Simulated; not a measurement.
All numbers below come from an electronic-structure code, DFT PBE, scalar-relativistic, plane waves, PAW. Cutoff 420 eV, Γ-centred meshes of about 0.25 Å⁻¹ or finer for metals and 0.3 Å⁻¹ for insulators (2π included), Gaussian smearing. No spin polarisation.

All energies are static (0 K, no zero-point motion).

Two relaxed structures of BaYb2NbRh3:

A.

```yaml
crystal:
  lattice:
    - [5.59295, 0.00000, 0.00000]
    - [0.00000, 5.59295, 0.00000]
    - [0.00000, 0.00000, 5.42342]
  atoms:
    - { symbol: Ba, position: [0.00000, 0.00000, 0.00000] }
    - { symbol: Yb, position: [0.00000, 0.50000, 0.50000] }
    - { symbol: Yb, position: [0.50000, 0.00000, 0.50000] }
    - { symbol: Nb, position: [0.50000, 0.50000, 0.00000] }
    - { symbol: Rh, position: [0.00000, 0.50000, 0.00000] }
    - { symbol: Rh, position: [0.50000, 0.00000, 0.00000] }
    - { symbol: Rh, position: [0.50000, 0.50000, 0.50000] }
```

B.

```yaml
crystal:
  lattice:
    - [4.23539, 0.00000, 0.00000]
    - [0.00000, 4.23539, 0.00000]
    - [0.00000, 0.00000, 9.96224]
  atoms:
    - { symbol: Ba, position: [0.00000, 0.00000, 0.00972] }
    - { symbol: Yb, position: [0.50000, 0.00000, 0.38733] }
    - { symbol: Yb, position: [0.00000, 0.50000, 0.38733] }
    - { symbol: Nb, position: [0.00000, 0.00000, 0.62854] }
    - { symbol: Rh, position: [0.50000, 0.50000, 0.59195] }
    - { symbol: Rh, position: [0.50000, 0.00000, 0.77314] }
    - { symbol: Rh, position: [0.00000, 0.50000, 0.77314] }
```

Task: Which is lower in energy, and by how much?

Result: B is lower, by 35 meV/atom. A has space group P4/mmm (No. 123), 24.2 Å³/atom and no gap on its mesh; B has space group P4mm (No. 99), 25.5 Å³/atom and no gap. Counting all near atoms (those within 1.25 times the shortest distance at each site; a plus sign parts nearer from farther groups; a slash parts the counts of unlike sites), A has Ba 4, Yb 4, Nb 6, Rh 6 and B has Ba 4+1, Yb 8, Nb 4+4, Rh 10/12. The lower one is the more open, so pressure narrows the difference. Both come from trial cells of a structure search.

The 4f shell of Yb is treated without a Hubbard U. Trial moments fell under 0.15 μB along the way in P4/mmm; another start might hold them. With atoms moved at random, B came back. A had no clear such test and can be a saddle point.

Wall time of the runs with 7 atoms in the input, where recorded: PBE single point, 1.9 min; PBE cell relaxation (2 runs), 3.7 to 8.1 min each. They ran on one thread of Arm Neoverse V2. Launch command: `dft run input.yaml --threads 1 --pin off --max-ram 2560MiB --backend cpu --events-out ev --progress --plain --runs-dir out`. This isn't a like-for-like benchmark. The hosts were shared, and the program was a development build.
